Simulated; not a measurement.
Relaxed sheet of HfO2 (a trial structure of the 1H type), cell area A = 8.370 Å²:

```yaml
crystal:
  lattice:
    - [3.10879, 0.00000, 0.00000]
    - [-1.55439, 2.69229, 0.00000]
    - [0.00000, 0.00000, 32.00000]
  periodic: [true, true, false]
  atoms:
    - { symbol: Hf, position: [0.00000, 0.00000, 0.50000] }
    - { symbol: O, position: [0.33333, 0.66667, 0.53643] }
    - { symbol: O, position: [0.33333, 0.66667, 0.46357] }
```

Method: DFT PBE+D3(BJ), scalar-relativistic, plane waves, PAW. Cutoff 420 eV; k points 12×12×1 on the computed 3-atom cell (Γ-centred); Gaussian smearing, width 0.02 eV; no spin polarisation. The sheet is isolated along c (Coulomb cut-off).

Under biaxial strain, atoms relaxed, stress positive in compression; ΔE is the free energy at this smearing, of which the stress is the derivative:

```csv
strain (%),σxx (N/m),σyy (N/m),ΔE (meV/cell),thickness (Å)
-2,5.309,5.309,53.48,2.353
+2,-4.566,-4.566,49.43,2.314
```

(1) Which in-plane elastic constants follow from the stresses?

(2) Do the energies agree?

(3) The unstrained thickness between the outer atoms is 2.331 Å. How does it respond?

(4) The gap on the k mesh is 2.180 eV at −2 %, 2.057 eV unstrained and 1.923 eV at +2 %. What is its slope?

Answers

(1) With εxx = εyy = ε the tension along x is (C11 + C12)ε. The central difference gives C11 + C12 = (5.309 − (-4.566))/0.04 = 246.9 N/m and C22 + C12 = 246.9 N/m. The layer modulus for a change of area, (C11 + C22 + 2C12)/4, is 123.4 N/m.

(2) The second difference [ΔE(−ε) + ΔE(+ε)]/(A·ε²) = (53.48 + 49.43) meV/(8.370 Å² × 0.0004) × 16.02 N/m per eV/Å² = 492.4 N/m should equal C11 + C22 + 2C12 = 493.8 N/m; they differ by 0.3 %, so the two routes agree. The stress in compression and in tension differ in size because of the third-order constants.

(3) d ln t/dε = (2.314 − 2.353)/(2.331 × 0.04) = -0.42: the sheet thins as it is stretched, as its bonds turn towards the plane.

(4) On the stretched side -67 meV a percent, on the compressed side -62 meV a percent.

The sheet resists equal biaxial strain strongly, but its modest thinning shows that bond rotation is only part of the response. Rigid Hf–O bonds would require a much larger loss of thickness, so the bonds themselves must also lengthen appreciably under tension. Repulsion between the filled shells of the facing oxygens, only 2.331 Å apart, probably opposes further flattening.

The gap narrows throughout the stretch. In a formally d⁰ oxide, the valence edge is mainly O 2p and the conduction edge mainly Hf 5d. Longer bonds weaken the p–d antibonding interaction and can lower the conduction edge, while closer oxygen pairs can raise the valence edge; the gaps alone don't separate these contributions. The unstrained gap is far below that of bulk hafnia, which probably reflects the crowded prismatic oxygen arrangement as well as the semilocal functional's usual underestimation. Positive biaxial stiffness doesn't establish stability against shear, finite-wavelength distortions or conversion to the octahedral 1T form, which a d⁰ cation would be expected to favour.

Wall time of the runs with 3 atoms in the input, where recorded: PBE+D3(BJ) cell relaxation, 31 s on one thread of Intel Xeon Platinum 8259CL (Skylake/Cascade Lake); PBE+D3(BJ) relaxation (5 runs), 43 to 59 s each on one thread of Arm Neoverse V2. Launch command: `dft run input.yaml --threads 1 --pin off --max-ram 2560MiB --backend cpu --events-out ev --progress --plain --runs-dir out`. Each time covers all that its run computed. The hosts were shared with other jobs. The program was a development build.
